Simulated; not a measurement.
# Structure relaxation of NaRh3

Computed with an electronic-structure code, DFT PBE, scalar-relativistic, plane waves, PAW. Cutoff 420 eV, Γ-centred k mesh, Gaussian smearing, no spin polarisation in the final step.

The start puts NaRh3 on the Cu3Au (L1_2) structure type (Pm-3m, No. 221), with Na in place of Au, Rh in place of Cu, at a guessed volume.

```
Na Rh
1.0
     3.86799    0.00000    0.00000
     0.00000    3.86799    0.00000
     0.00000    0.00000    3.86799
Na Rh
1 3
Cartesian
  0.0000 0.0000 0.0000
  0.0000 1.9340 1.9340
  1.9340 0.0000 1.9340
  1.9340 1.9340 0.0000
```

Cell and atoms relax at zero pressure; the relaxation can't lower the symmetry of the start. After a coarse first stage the cell is made exact in the group found at 0.06 Å.

The zero of energy is the elements' standard structures at the same level; no fitted shifts are applied.

(1) What does it relax into?

(2) What are its volume, energy, density and gap?

Results:

(1) It keeps Pm-3m (No. 221). The result has the Cu3Au (L1_2) structure. Conventional cell: a = 3.910 Å. Around Na lie 12 Rh at 2.76 Å; Rh has 4 Na at 2.76 Å and 8 Rh at 2.76 Å.

```
Na Rh
1.0
     3.90987    0.00000    0.00000
     0.00000    3.90987    0.00000
     0.00000    0.00000    3.90987
Na Rh
1 3
Direct
  0.00000 0.00000 0.00000
  0.00000 0.50000 0.50000
  0.50000 0.00000 0.50000
  0.50000 0.50000 0.00000
```

(2) The volume per atom is 14.94 Å³ and the density is 9.22 g/cm³. The energy over the elements is 0.43 eV/atom. The gap on the 12×12×12 mesh is 0 eV (a metal).

The final run used a 12×12×12 mesh on its 4-atom cell and 0.10 eV smearing. For metals, differences of a few meV/atom aren't resolved. A later test with randomly moved atoms came back to it.

Cost: 5 runs of about 9.2 core-minutes in all, on Intel Xeon Platinum 8259CL (Skylake/Cascade Lake) (shared hosts).